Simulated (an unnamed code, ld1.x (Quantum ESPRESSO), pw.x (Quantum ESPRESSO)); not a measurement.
**Ag: does the PAW potential hold in the solid?**

```json
{
  "Element": "Ag",
  "Generator": "ld1.x (Quantum ESPRESSO) 7.5",
  "Type": "PAW",
  "Functional": "PBEsol",
  "Relativity": "scalar-relativistic",
  "Frozen core": "[Ar] 3d10",
  "Valence charge": "19",
  "Reference configuration": "4s2 4p6 4d10 5s1 5p0",
  "Partial waves": "4s (bound): rcut 1.20, rcutus 1.35 bohr; 5s (bound): rcut 1.20, rcutus 1.35 bohr; 4p (bound): rcut 1.35, rcutus 1.70 bohr; 5p (bound, empty): rcut 1.35, rcutus 1.70 bohr; 4d (bound): rcut 1.55, rcutus 2.15 bohr; 4d channel at -0.1 Ry: rcut 1.55, rcutus 2.15 bohr",
  "Local potential": "all-electron potential smoothed inside 1.55 bohr (lloc = -1)",
  "Core correction": "Bessel-smoothed model core, default radius (core density twice the valence density)",
  "Augmentation charge": "BESSEL, radius 0.90 bohr"
}
```

Crystal test: fcc Ag in pw.x 7.5, no spin, 14³ k-points, Fermi–Dirac smearing 0.01 Ry, cutoffs 50/400 Ry. The lattice is a test structure that the element need not adopt, and mesh and smearing are coarse.

pw.x input:

```
&control
  calculation='scf', prefix='x', pseudo_dir='./', outdir='./tmp', tstress=.true., disk_io='none'
/
&system
  ibrav=0, nat=1, ntyp=1, ecutwfc=50, ecutrho=400, nbnd=18,
  occupations='smearing', smearing='fd', degauss=0.01
/
&electrons
  conv_thr=1e-09, mixing_beta=0.4, electron_maxstep=70
/
ATOMIC_SPECIES
Ag 1.0 Ag.UPF
CELL_PARAMETERS angstrom
  0.00000000 2.02984412 2.02984412
  2.02984412 0.00000000 2.02984412
  2.02984412 2.02984412 0.00000000
ATOMIC_POSITIONS crystal
Ag 0.0000 0.0000 0.0000
K_POINTS automatic
14 14 14 0 0 0
```

```bash
pw.x < Ag.scf.in > Ag.scf.out
```

Task: How does the run end?

Result: Failed (cdiaghg: S matrix not positive definite). The atomic test gives a lowest overlap eigenvalue of -55.82 in the p channel. The ghost test of this file was not conclusive. Its overlap operator is not positive definite. Atomic configuration tests: test run stopped at test 3 of 7 (negative rho). The log shows:

```
Message from routine setup:
     using ibrav=0 with symmetry is DISCOURAGED, use correct ibrav instead
     lattice parameter (alat)  =       5.4247  a.u.
     unit-cell volume          =     112.8794 (a.u.)^3
     number of electrons       =        19.00
     number of Kohn-Sham states=           18
     kinetic-energy cutoff     =      50.0000  Ry
     charge density cutoff     =     400.0000  Ry
     scf convergence threshold =      1.0E-09
     Exchange-correlation= SLA  PW   PSX  PSC
     number of k points=   104  Fermi-Dirac smearing, width (Ry)=  0.0100
     Error in routine cdiaghg (29):
     S matrix not positive definite
```
